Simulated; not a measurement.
# Energy ranking of Na₂C₃ structures

These are results of DFT PBE, scalar-relativistic, plane waves, PAW, not measurements. All cells share a 420 eV cutoff and Γ-centred k meshes spaced at most about 0.3 Å⁻¹ (about 0.25 or finer for metals, 2π included). No spin polarisation.

Formation energies are uncorrected and refer to the elements' standard structures at the same level.

Temperature and zero-point effects are left out. Larger cells and other orderings weren't all tried, so the list isn't exhaustive. No dispersion correction is applied, so the spacing and binding between layers, chains or molecules are poorly described (P321), and this can change margins and order among such cells. Kohn–Sham gaps at this level usually fall short of measured ones. The reference form of C is held partly by dispersion forces, which this level lacks.

Invented guesses were relaxed alike, and ends that match in structure were merged. ΔE counts from the first row. Coordination counts C atoms around Na (those within 1.25 times the shortest such distance or 1.15 times the sum of covalent radii; a plus sign parts nearer from farther groups). The ends were matched against large subsets of the Crystallography Open Database and the Materials Project, so a missing match doesn't prove that a structure is unreported.

| # | reached from | type and space group | atoms | Å³/atom | coordination | ΔE (meV/atom) | gap on mesh (eV) | in databases |
| --- | --- | --- | --- | --- | --- | --- | --- | --- |
| 1 | random cell with space group P321 | P321 (No. 150) | 5 | 28.5 | Na 3 | 0 | 2.46 | no match |
| 2 | A-type sesquioxide type (P-3m1) | P-3m1 (No. 164) | 5 | 10.6 | Na 4+3 | 430 | 0.00 | no match |
| 3 | Br2Cl3 type (R-3m) | R-3m (No. 166) | 5 | 15.1 | Na 3 | 2596 | 0.00 | no match |

The lowest: Space group P321 (No. 150), trigonal, a = 5.472 Å, c = 5.491 Å. Na is surrounded by 3 C at 2.48 Å; around C lie 2 C at 1.42 Å and 2 Na at 2.48 Å. Its energy over the elements is +0.811 eV/atom. The separate elements lie lower, so it is unstable against them. An observed structure of this formula, if there is one, may be missing.

Space group P321 (No. 150). a = 5.472 Å, b = 5.472 Å, c = 5.491 Å, α = 90.00°, β = 90.00°, γ = 120.00°
| atom | site | symmetry | x | y | z |
| --- | --- | --- | --- | --- | --- |
| Na | 2d | 3.. | 0.3333 | 0.6667 | 0.5166 |
| C | 3f | .2. | 0.1503 | 0.0000 | 0.5000 |

The second: Space group P-3m1 (No. 164), trigonal, a = 2.645 Å, c = 8.789 Å. Around Na lie 4 C at 2.42–2.55 Å, 6 Na at 2.64 Å and 3 C at 2.92 Å; C on a site of symmetry -3m has 6 Na at 2.42 Å and 6 C at 2.64 Å; C on a site of symmetry 3m has 3 C at 1.53 Å, 1 Na at 2.55 Å, 6 C at 2.64 Å and 3 Na at 2.92 Å. Counting C atoms around Na, the first has Na 3 and the second has Na 4+3. The first holds C–C units of three or more atoms (shortest 1.42 Å); the second holds C–C nets (shortest 1.53 Å). Cells relaxed within their symmetry can be saddle points.

```
Na C
1.0
     2.64450    0.00000    0.00000
    -1.32225    2.29021    0.00000
     0.00000    0.00000    8.78946
Na C
2 3
Direct
  0.33333 0.66667 0.21332
  0.66667 0.33333 0.78668
  0.00000 0.00000 0.00000
  0.33333 0.66667 0.50307
  0.66667 0.33333 0.49693
```

Some structure types and database cells were kept out of the candidates from the start, so a known form may be missing.
